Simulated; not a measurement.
**EuCd (P4/mmm, relaxed from a CsCl start): other levels of theory at one geometry**

The task here is to estimate one member of a computed series from the others.

Method: DFT at several levels, plane waves, PAW.

3 further runs of the same task are left out: 3 that didn't finish. Runs told in other sessions of the task aren't counted.

## Starting point

It takes space group P4/mmm (No. 123, tetragonal). Conventional cell: a = 3.943 Å, b = 3.943 Å, c = 3.901 Å, α = 90.00°, β = 90.00°, γ = 90.00°. Eu (site symmetry 4/mmm) is surrounded by 8 Cd at 3.40 Å and 6 Eu at 3.90 to 3.94 Å. Cd (site symmetry 4/mmm) has 8 Eu at 3.40 Å and 6 Cd at 3.90 to 3.94 Å in its first shell of neighbours.

Coordinates:

```cif
data_structure
_symmetry_space_group_name_H-M 'P 1'
_symmetry_Int_Tables_number 1
_cell_length_a 3.9014
_cell_length_b 5.5757
_cell_length_c 7.8852
_cell_angle_alpha 45.000
_cell_angle_beta 90.000
_cell_angle_gamma 90.000
_cell_volume 121.29
loop_
_atom_site_label
_atom_site_type_symbol
_atom_site_fract_x
_atom_site_fract_y
_atom_site_fract_z
_atom_site_occupancy
Eu1 Eu 0.00000 0.00000 0.00000 1
Cd1 Cd 0.50000 0.50000 0.00000 1
Eu2 Eu 0.00000 0.00000 0.50000 1
Cd2 Cd 0.50000 0.50000 0.50000 1
```

This cell comes from an earlier session at PBE: 30.322 Å³/atom at -0.01 GPa, on a 10×10×5 mesh, metallic, spin moments in the atoms' spheres Eu 6.89, -6.89 μB. The large moments point both ways and cancel.

Levels to run: r²SCAN; PBEsol; LDA. Hardware: 2 threads of Arm Neoverse V2, shared host.

Set-up of the first run:

input.yaml

```yaml
crystal:
  lattice:
    - [3.9013582818, 0.0, 0.0]
    - [0.0, 3.942616297, 3.942616297]
    - [0.0, 0.0, 7.885232594]
  atoms:
    - { symbol: Eu, position: [0.0, 0.0, 0.0], spin: 7.0 }
    - { symbol: Cd, position: [0.5, 0.5, 0.0] }
    - { symbol: Eu, position: [0.0, 0.0, 0.5], spin: -7.0 }
    - { symbol: Cd, position: [0.5, 0.5, 0.5] }
basis:
  ecutwfc: 500
  ecutrho_ratio: 4
kpoints:
  mp_grid: { grid: [10, 10, 5] }
hamiltonian:
  xc: r2scan
scf:
  occupations: { method: gaussian, width: 0.05 }
output:
  forces: true
  stress: true
  eigenvalues: true
  populations: true
  hubbard: { sites: [{ species: Eu, l: f }] }
  write_density: true
  write_potential: true
  elf: true
  volumetric_format: npy
magnetization:
  spin_polarized: true
```

Command:

```console
$ dft run input.yaml --threads 2 --pin off --max-ram 2662MiB --backend cpu --events-out ev --progress --plain --runs-dir out
```

Steps of the session up to this table: r²SCAN; PBEsol; LDA.

One of the session's tables, all rows but one given; the rest of the session is left out.

| level | pressure (GPa) | largest spin moment (μB) |
| --- | --- | --- |
| PBE | 0.0 | 6.89 |
| LDA | -4.3 | 6.86 |
| PBEsol | ? | ? |
| r²SCAN | -0.6 | 6.97 |

**Question.** Estimate the row for PBEsol.

**Answer.** pressure (GPa): -2.4; largest spin moment (μB): 6.87. In the column «pressure (GPa)» it lies between LDA (-4.3) and r²SCAN (-0.6).

The pressure runs from -4.3 GPa (LDA) to 0.0 GPa (PBE); a negative pressure means that level wants a smaller cell, a positive one a larger cell. Total energies of different levels have different zeros and can't be compared.

Limits of these values: Warnings in the runs' records: stability check not made, k point list ram cut.

Run times: 4 timed runs behind this (inputs of 4 atoms) took 35 s to 4.4 min of wall time each, on 2 threads of Arm Neoverse V2. Of these: PBEsol single point, 35 s; LDA single point, 37 s; r2SCAN single point, 81 s. Each time covers all that its run computed. The machines were shared, so the times are rough. The program was a development build.
